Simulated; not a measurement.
# BAs: a single-point run

The task is a single-point run on BAs. The structure is shown as the input types it. The cell is built on a prototype (rocksalt) and needn't be the phase found in nature.

Computed with an electronic-structure code (density functional or hybrid calculation with the settings of its input, plane waves (as first typed), unless a step's input says otherwise).

6 further runs of the same task are left out: 6 that didn't finish.

## 1. The structure to begin with

The structure is cubic, space group Fm-3m (No. 225). The conventional cell has a = 4.611 Å, b = 4.611 Å, c = 4.611 Å, α = 90.00°, β = 90.00°, γ = 90.00°. B (site symmetry m-3m) is surrounded by 6 As at 2.31 Å. As (site symmetry m-3m) has 6 B at 2.31 Å as nearest neighbours.

As a file:

```
CELL_PARAMETERS angstrom
0.00000 2.30529 2.30529
2.30529 0.00000 2.30529
2.30529 2.30529 0.00000
ATOMIC_POSITIONS crystal
B 0.00000 0.00000 0.00000
As 0.50000 0.50000 0.50000
```

## 2. Input and run

Contents of input.yaml:

```yaml
crystal:
  lattice:
    - [0.0, 2.3052873177, 2.3052873177]
    - [2.3052873177, 0.0, 2.3052873177]
    - [2.3052873177, 2.3052873177, 0.0]
  atoms:
    - { symbol: B, position: [0.0, 0.0, 0.0] }
    - { symbol: As, position: [0.5, 0.5, 0.5] }
kpoints:
  mp_grid: { grid: [4, 4, 4] }
hamiltonian:
  xc: hse06
scf:
  occupations: { method: fermi_dirac, width: 0.02 }
  n_extra_bands: 4
  max_iter: 59
output:
  forces: true
  stress: true
  eigenvalues: true
basis:
  ecutrho_ratio: 1
```

On the command line:

```
$ dft run input.yaml --threads 4 --pin off --max-ram 3686MiB --backend cpu --events-out ev --progress --plain --runs-dir out
```

**Question.** How will this run end, and is anything wrong with its input?

The run converged and reported no error, with warnings (cutoff below recommended, filled band counts differ across k points, stress exchange threshold loose). Its log warns: «basis.ecutrho_ratio = 1 (ecutrho = 420 eV) is below the records' recommended 1680 eV»

Look at the input: basis.ecutrho_ratio is 1. The grid or cutoff for the density and potential is too coarse for the wavefunction basis: a density holds Fourier components up to twice the waves' wavevector.

To check: delete basis.ecutrho_ratio (the default then holds).

Timing: of two timed runs behind this (inputs of 2 atoms), the shorter took 2.4 s of wall time and the longer 2.9 s, on 4 threads (processor not recorded). For example: HSE06 single point, 2.9 s. The program was a development build.
